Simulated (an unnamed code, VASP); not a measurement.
Ni in VASP and in the unnamed code

```
Ni
1.0
     0.00000    1.72839    1.72839
     1.72839    0.00000    1.72839
     1.72839    1.72839    0.00000
Ni
1
Direct
  0.50000 0.50000 0.50000
```

Alike in both runs: functional PBEsol; k mesh 28 × 28 × 28; occupations gaussian, width 0.1 eV; no spin polarisation.

The unnamed code relaxed the structure, and its values are those at the end. VASP's run is a single point on that final structure, the one shown.

|  | VASP | unnamed code |
| --- | --- | --- |
| version | VASP 6.6.1 | unnamed code |
| potentials or method | VASP PAW PBE potentials, release 64 (Ni) | scalar-relativistic, plane waves, PAW |
| plane-wave cutoff (eV) | 520 | 420 |
| valence electrons in the cell | 10 | 18 |

```csv
,VASP,unnamed code,unnamed code less VASP
gap on the k mesh at the Fermi level (eV),none,none,-
pressure (GPa),0.5,0.0,-0.46
```

A gap of «none» marks a metal or a gap that the smearing closes. With one functional, cell and mesh, what is left measures potentials, basis and numerics. The two sets of potentials don't hold the same shells in valence.

Caveats: the PAW data sets were made with another functional, which shifts forces and pressure a little (VASP); the run has no spin polarisation. Spin polarisation is off, so any magnetic state and its effect on volume and gap are missing.
